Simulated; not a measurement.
# FeCl2 (element-swapped structure): how the settings move a single-point run

How sensitive is a single-point run of FeCl2 (element-swapped structure) to its settings? A reference run comes first, then three runs with altered input.

Computed with an electronic-structure code (reference: DFT PBE, plane waves, PAW, scalar-relativistic, collinear spin, unless a step's input says otherwise).

1 further run of the same task is left out (it didn't finish).

**1. Starting point**

Symmetry: R-3m, No. 166, trigonal system. The conventional cell has a = 3.515 Å, b = 3.515 Å, c = 17.192 Å, α = 90.00°, β = 90.00°, γ = 120.00°. Fe (site symmetry -3m) is surrounded by 6 Cl at 2.48 Å. Cl (site symmetry 3m) has 3 Fe at 2.48 Å as nearest neighbours.

As a file:

```
CELL_PARAMETERS angstrom
1.75746 3.04402 0.00000
-1.75746 1.01467 5.73082
3.51493 -2.02934 5.73082
ATOMIC_POSITIONS crystal
Fe 0.00000 0.00000 0.00000
Fe 0.50000 0.50000 0.50000
Cl 0.00000 0.50000 0.25000
Cl 0.50000 0.00000 0.75000
Cl 0.00000 0.50000 0.75000
Cl 0.50000 0.00000 0.25000
```

**2. The reference run**

The input, input.yaml:

```yaml
crystal:
  lattice:
    - [1.757464, 3.044018, 0.0]
    - [-1.757463, 1.014676, 5.730816]
    - [3.514927, -2.029342, 5.730816]
  atoms:
    - { symbol: Fe, position: [0.0, 0.0, 0.0], spin: 3.5 }
    - { symbol: Fe, position: [0.5, 0.5, 0.5], spin: 3.5 }
    - { symbol: Cl, position: [0.0, 0.5, 0.25] }
    - { symbol: Cl, position: [0.5, 0.0, 0.75] }
    - { symbol: Cl, position: [0.0, 0.5, 0.75] }
    - { symbol: Cl, position: [0.5, 0.0, 0.25] }
kpoints:
  mp_grid: { grid: [5, 4, 3], shift: [0, 0, 0] }
magnetization:
  spin_polarized: true
scf:
  occupations: { method: fermi_dirac }
hamiltonian:
  pseudopotentials: { kind: paw }
  xc: pbe
basis:
  ecutwfc: 420
output:
  forces: true
  stress: true
  eigenvalues: true
```

The run is started by

```
> dft run input.yaml --threads 1 --pin off --max-ram 2560MiB --backend cpu --events-out ev --progress --plain --runs-dir out
```

The log of the run, cut to the lines that bear on the results:

```text
Warning: crystal.lattice misses the space group found at crystal.symmetry.tolerance 1.0e-5 in a digit that the deck types, which is why this is a warning: making the lattice exact moves one of its numbers by a whole unit of that number's last typed decimal, or more. The operation that it [...]
Warning: RAYON_NUM_THREADS=1 ignored (pool sized by the plan → 1); use --threads N
[...]
Pseudopotentials: kind: paw
Pseudopotential: Fe, paw, valence charge 16, recommended cutoff 420 eV (normal), Fe.paw
Pseudopotential: Cl, paw, valence charge 7, recommended cutoff 420 eV (normal), Cl.paw
Functional definition: PBE
[...]
Crystal: 6 atoms, lattice volume = 122.634 Å³
Basis set: ecut = 420 eV, 2417 PW (Γ), exchange–correlation on 48×90×96 points (8 copies of the dense FFT grid, shifted against one another)
Bands: 41, of which v1, the nominal top of the filled ones, is band 30 counted from 1 (29 counted from 0)
Symmetry: 8 space group operations
Space group: R-3m (ITA 166), of the structure as read, at distance tolerance 5.0e-5 Å
Magnetic group: BNS 166.97 (UNI 1327), of the structure as read, at distance tolerance 5.0e-5 Å
k-points: 21 of 60
[...]
Starting moments: Σ|m| = 7 μB on 2 of 6 sites
[...]
SCF iter   1: F=—  HF=-13285.661959 eV  |F-HF|=—  |Δ(HF+E_count)|=         —  Δρ=1.47e-1 (↑5.99e-2 ↓1.47e-1)  dr2=6.92e1  dr2_m=2.44e0  M=4.637 μB ∫|m|=4.655 μB  β_m=0.30  ethr=3.10e-3  ⟨swp⟩=7.2  Hψ=6895  notcnv=0
[...]
spin=Collinear: Kerker preconditioning applied to the charge; magnetization (m = ρ↑ − ρ↓) channel mixes plain (no charge-response kernel on spin).
[...]
SCF iter  13: F=-13283.182200 eV  HF=-13283.182200 eV  |F-HF|=9.43e-9  |Δ(HF+E_count)|=   5.18e-8  Δρ=4.22e-6 (↑2.22e-6 ↓4.22e-6)  dr2=2.42e-8  dr2_m=3.19e-9  M=8.000 μB ∫|m|=8.031 μB  ethr=9.24e-11  ⟨swp⟩=9.5  Hψ=7805  notcnv=0
[...]
SCF converged after 13 iterations
Magnetization: 8.0000 μB (34.0000 up, 26.0000 down)
Absolute magnetization: 8.0307 μB (∫|ρ↑−ρ↓|, with the PAW one-centre terms)
Spin contamination: 0.0270 ħ² per cell (⟨S²⟩ above its minimum at these occupations)
Per-site moments (μB) at R_I (Å): [(3.4913566049364717, 1.0247018217685622), (3.4913566049364717, 1.024701821768562), (0.15992555697099908, 1.0247018217685622), (0.15992555697099917, 1.024701821768562), (0.15992555697099894, 1.0247018217685622), (0.15992555697099908, 1.0247018217685624)]
Free energy (F): -13283.182200 eV
[...]
E sigma→0 (E₀):  -13283.099707 eV
Entropy (-TS):   -0.164986 eV (-27.498 meV/atom)
Fermi energy:    6.733368 eV
[...]
--- Forces (eV/Å), atoms counted from 1 ---
  atom   1  Fe     0.00000000     0.00000000     0.00000000
  atom   2  Fe    -0.00000000     0.00000000    -0.00000000
  atom   3  Cl     0.00215788    -0.00124571     0.44210203
  atom   4  Cl     0.00215788    -0.00124571     0.44210203
  atom   5  Cl    -0.00215788     0.00124571    -0.44210203
  atom   6  Cl    -0.00215788     0.00124571    -0.44210203
[...]
--- Stress (GPa, compression-positive) ---
        0.143147       0.019780      -0.016812
        0.019780       0.165987       0.009707
       -0.016760       0.009676       0.358575
  P = ⅓ Tr σ = 0.2226 GPa (2.226 kbar)
--- Band table (eV; the first three rows and the last of 42) ---
[...]
```

Run time: 20 s. Hardware: 1 thread of Arm Neoverse V1, shared host; peak memory 0.48 GiB.

**3. Variant: occupations.method methfessel_paxton, occupations.width 0.001**

input.yaml, as its differences from that of step 2:

```diff
@@ -17,3 +17,3 @@
 scf:
-  occupations: { method: fermi_dirac }
+  occupations: { method: methfessel_paxton, width: 0.001 }
 hamiltonian:
@@ -27 +27,5 @@
   eigenvalues: true
+  write_density: true
+  write_potential: true
+  elf: true
+  volumetric_format: npy
```

The run is started by

```
> dft run input.yaml --threads 1 --pin off --max-ram 2560MiB --backend cpu --events-out ev --progress --plain --runs-dir out
```

The log of the run, cut to the lines that bear on the results:

```text
Warning: crystal.lattice misses the space group found at crystal.symmetry.tolerance 1.0e-5 in a digit that the deck types, which is why this is a warning: making the lattice exact moves one of its numbers by a whole unit of that number's last typed decimal, or more. The operation that it [...]
Warning: RAYON_NUM_THREADS=1 ignored (pool sized by the plan → 1); use --threads N
[...]
Pseudopotentials: kind: paw
Pseudopotential: Fe, paw, valence charge 16, recommended cutoff 420 eV (normal), Fe.paw
Pseudopotential: Cl, paw, valence charge 7, recommended cutoff 420 eV (normal), Cl.paw
Functional definition: PBE
[...]
Crystal: 6 atoms, lattice volume = 122.634 Å³
Basis set: ecut = 420 eV, 2417 PW (Γ), exchange–correlation on 48×90×96 points (8 copies of the dense FFT grid, shifted against one another)
Bands: 41, of which v1, the nominal top of the filled ones, is band 30 counted from 1 (29 counted from 0)
Symmetry: 8 space group operations
Space group: R-3m (ITA 166), of the structure as read, at distance tolerance 5.0e-5 Å
[...]
Spin contamination: 0.0281 ħ² per cell (⟨S²⟩ above its minimum at these occupations)
Per-site moments (μB) at R_I (Å): [(3.4954023826025433, 1.0247018217685622), (3.495402382602544, 1.024701821768562), (0.16045097929706553, 1.0247018217685622), (0.16045097929706556, 1.024701821768562), (0.16045097929706548, 1.0247018217685622), (0.16045097929706564, 1.0247018217685624)]
Free energy (F): -13283.094659 eV
[...]
E sigma→0 (E₀):  -13283.094657 eV
Entropy (-TS):   -0.000007 eV (-0.001 meV/atom)
Fermi energy:    6.750656 eV
[...]
--- Forces (eV/Å), atoms counted from 1 ---
  atom   1  Fe     0.00000000     0.00000000     0.00000000
  atom   2  Fe     0.00000000     0.00000000     0.00000000
  atom   3  Cl     0.00549850    -0.00317442     0.44273782
  atom   4  Cl     0.00549850    -0.00317442     0.44273782
  atom   5  Cl    -0.00549850     0.00317442    -0.44273782
  atom   6  Cl    -0.00549850     0.00317442    -0.44273782
[...]
--- Stress (GPa, compression-positive) ---
       -0.142623       0.071657      -0.042994
        0.071657      -0.059881       0.024823
       -0.042909       0.024773       0.297537
  P = ⅓ Tr σ = 0.0317 GPa (0.317 kbar)
--- Band table (eV; the first three rows and the last of 42) ---
[...]
```

It took 35 s on 1 thread of Arm Neoverse V1, shared host; peak memory 0.48 GiB.

Changing the smearing moves the energy by +0.8 meV/atom (σ→0 values).

**4. Changing settings: occupations.method methfessel_paxton, occupations.width 0.025**

input.yaml, as its differences from that of step 2:

```diff
@@ -17,3 +17,3 @@
 scf:
-  occupations: { method: fermi_dirac }
+  occupations: { method: methfessel_paxton, width: 0.025 }
 hamiltonian:
```

The run is started by

```
> dft run input.yaml --threads 1 --pin off --max-ram 2560MiB --backend cpu --events-out ev --progress --plain --runs-dir out
```

The log of the run, cut to the lines that bear on the results:

```text
Warning: crystal.lattice misses the space group found at crystal.symmetry.tolerance 1.0e-5 in a digit that the deck types, which is why this is a warning: making the lattice exact moves one of its numbers by a whole unit of that number's last typed decimal, or more. The operation that it [...]
Warning: RAYON_NUM_THREADS=1 ignored (pool sized by the plan → 1); use --threads N
[...]
Pseudopotentials: kind: paw
Pseudopotential: Fe, paw, valence charge 16, recommended cutoff 420 eV (normal), Fe.paw
Pseudopotential: Cl, paw, valence charge 7, recommended cutoff 420 eV (normal), Cl.paw
Functional definition: PBE
[...]
Crystal: 6 atoms, lattice volume = 122.634 Å³
Basis set: ecut = 420 eV, 2417 PW (Γ), exchange–correlation on 48×90×96 points (8 copies of the dense FFT grid, shifted against one another)
Bands: 41, of which v1, the nominal top of the filled ones, is band 30 counted from 1 (29 counted from 0)
Symmetry: 8 space group operations
Space group: R-3m (ITA 166), of the structure as read, at distance tolerance 5.0e-5 Å
[...]
Spin contamination: 0.0279 ħ² per cell (⟨S²⟩ above its minimum at these occupations)
Per-site moments (μB) at R_I (Å): [(3.4947574498687533, 1.0247018217685622), (3.4947574498687537, 1.024701821768562), (0.16061612466364245, 1.0247018217685622), (0.1606161246636423, 1.024701821768562), (0.16061612466364228, 1.0247018217685622), (0.16061612466364228, 1.0247018217685624)]
Free energy (F): -13283.094796 eV
[...]
E sigma→0 (E₀):  -13283.094821 eV
Entropy (-TS):   0.000100 eV (0.017 meV/atom)
Fermi energy:    6.749991 eV
[...]
--- Forces (eV/Å), atoms counted from 1 ---
  atom   1  Fe     0.00000000     0.00000000     0.00000000
  atom   2  Fe    -0.00000000     0.00000000    -0.00000000
  atom   3  Cl     0.00944277    -0.00545165     0.44470458
  atom   4  Cl     0.00944277    -0.00545165     0.44470458
  atom   5  Cl    -0.00944277     0.00545165    -0.44470458
  atom   6  Cl    -0.00944277     0.00545165    -0.44470458
[...]
--- Stress (GPa, compression-positive) ---
       -0.136494       0.083077      -0.082655
        0.083077      -0.040565       0.047721
       -0.082546       0.047658       0.285059
  P = ⅓ Tr σ = 0.0360 GPa (0.360 kbar)
--- Band table (eV; the first three rows and the last of 42) ---
[...]
```

It took 31 s on 1 thread of Arm Neoverse V1, shared host; peak memory 0.48 GiB.

Changing the smearing moves the energy by +0.8 meV/atom (σ→0 values). Cost: 21 SCF cycles against 13, 31 s against 20 s.

**5. Variant: preconditioner kerker_dos, hubbard.sites [{species: Fe, l: d, u_eff: 2.0}], hubbard.double_counting amf**

input.yaml, as its differences from that of step 2:

```diff
@@ -18,2 +18,3 @@
   occupations: { method: fermi_dirac }
+  mixing: { preconditioner: kerker_dos }
 hamiltonian:
@@ -21,2 +22,3 @@
   xc: pbe
+  hubbard: { sites: [{ species: Fe, l: d, u_eff: 2.0 }], double_counting: amf }
 basis:
```

The run is started by

```
> dft run input.yaml --threads 1 --pin off --max-ram 2560MiB --backend cpu --events-out ev --progress --plain --runs-dir out
```

The log of the run, cut to the lines that bear on the results:

```text
Warning: crystal.lattice misses the space group found at crystal.symmetry.tolerance 1.0e-5 in a digit that the deck types, which is why this is a warning: making the lattice exact moves one of its numbers by a whole unit of that number's last typed decimal, or more. The operation that it [...]
Warning: RAYON_NUM_THREADS=1 ignored (pool sized by the plan → 1); use --threads N
Fe: projections on atomic orbitals take those of the free atom [Ne] 3s2 3p6 3d6 4s2, of charge +0.00 (hamiltonian.pseudopotentials.projection_atoms); the dataset's partial waves leave at most 1.1e-6 of an orbital's norm unspanned inside its sphere
Cl: projections on atomic orbitals take those of the free atom [Ne] 3s2 3p5, of charge +0.00 (hamiltonian.pseudopotentials.projection_atoms); the dataset's partial waves leave at most 2.1e-7 of an orbital's norm unspanned inside its sphere
[...]
Pseudopotentials: kind: paw
Pseudopotential: Fe, paw, valence charge 16, recommended cutoff 420 eV (normal), Fe.paw
[...]
Per-site moments (μB) at R_I (Å): [(3.4849132299038708, 1.0247018217685622), (3.4849132299038708, 1.024701821768562), (0.14187785956254464, 1.0247018217685622), (0.14187785956254467, 1.024701821768562), (0.1418778595625446, 1.0247018217685622), (0.14187785956254462, 1.0247018217685624)]
Free energy (F): -13284.067132 eV
[...]
E sigma→0 (E₀):  -13284.066029 eV
Entropy (-TS):   -0.002206 eV (-0.368 meV/atom)
Fermi energy:    6.351718 eV
[...]
DFT+U double counting: amf (around mean field; hamiltonian.hubbard.double_counting)
--- Forces (eV/Å), atoms counted from 1 ---
  atom   1  Fe     0.00000000     0.00000000     0.00000000
  atom   2  Fe     0.00000000    -0.00000000    -0.00000000
  atom   3  Cl     0.04074446    -0.02352372     0.34774354
  atom   4  Cl     0.04074446    -0.02352372     0.34774354
  atom   5  Cl    -0.04074446     0.02352372    -0.34774354
  atom   6  Cl    -0.04074446     0.02352372    -0.34774354
[...]
--- Stress (GPa, compression-positive) ---
        2.695738      -0.537539      -0.317163
       -0.537539       2.075042       0.183114
       -0.317123       0.183091       1.198688
  P = ⅓ Tr σ = 1.9898 GPa (19.898 kbar)
--- Band table (eV; the first three rows and the last of 42) ---
[...]
Occupation matrices written to <dir>
```

Run time: 89 s. Hardware: 1 thread of Arm Neoverse V1, shared host; peak memory 0.78 GiB.

Changing the mixing and Hubbard U moves the energy by -147.5 meV/atom, and the pressure goes from 0.2 to 2.0 GPa and the largest force goes from 0.44 to 0.35 eV/Å. The U term adds an energy of its own, so the shift says nothing about which run is better. Cost: 19 SCF cycles against 13, 89 s against 20 s.

**6. All runs together**

```tsv
run	ending	energy change	pressure (GPa)	abs. moment (μB)	force (eV/Å)	cycles	time
reference	converged	0	0.2	8.03	0.44	13	20 s
1: occupations.method methfessel_paxton, occupations.width 0.001	converged	+0.8 meV/atom (σ→0)	0.0	8.04	0.44	16	35 s
2: occupations.method methfessel_paxton, occupations.width 0.025	converged	+0.8 meV/atom (σ→0)	0.0	8.04	0.44	21	31 s
3: preconditioner kerker_dos, hubbard.sites [{species: Fe, l: d, u_eff: 2.0}], hubbard.double_counting amf	converged	-147.5 meV/atom (U changed: no physical gain or loss)	2.0	8.01	0.35	19	89 s
```

Times don't compare one to one where runs were asked for different outputs or read a saved state (see the inputs); cycles may leave out searches for a lower state.

Residual by cycle in the longest SCF loop of each run; runs are numbered as in the table. The quantity is the density residual dr2, in eV.

```tsv
cycle	reference	run 1	run 2	run 3
1	69.2	69.5	70	315
3	3.44	1.85	3.46	3.46
5	0.0352	0.0994	0.0352	1.05
6	0.00646	0.0147	0.0065	0.658
8	0.00262	0.00402	0.00239	0.177
10	1.1e-4	1.2e-4	8.2e-5	0.114
12	5.5e-8	2.4e-6	1.3e-5	0.117
14	-	4.1e-7	1.3e-5	0.00902
16	-	1.6e-8	5.3e-6	3.1e-5
17	-	-	9.9e-7	2.3e-5
19	-	-	7.3e-7	4.8e-8
21	-	-	6.1e-9	-
```

What this shows: Of the converged runs whose energies compare with the reference's, «occupations.method methfessel_paxton, occupations.width 0.001» moves the energy most (+0.8 meV/atom). A changed U is a change of model: its shifts are not errors of convergence.

Caveats on the reference run: its magnetic state comes from one start and may not be the lowest; the structure is made up and not relaxed.
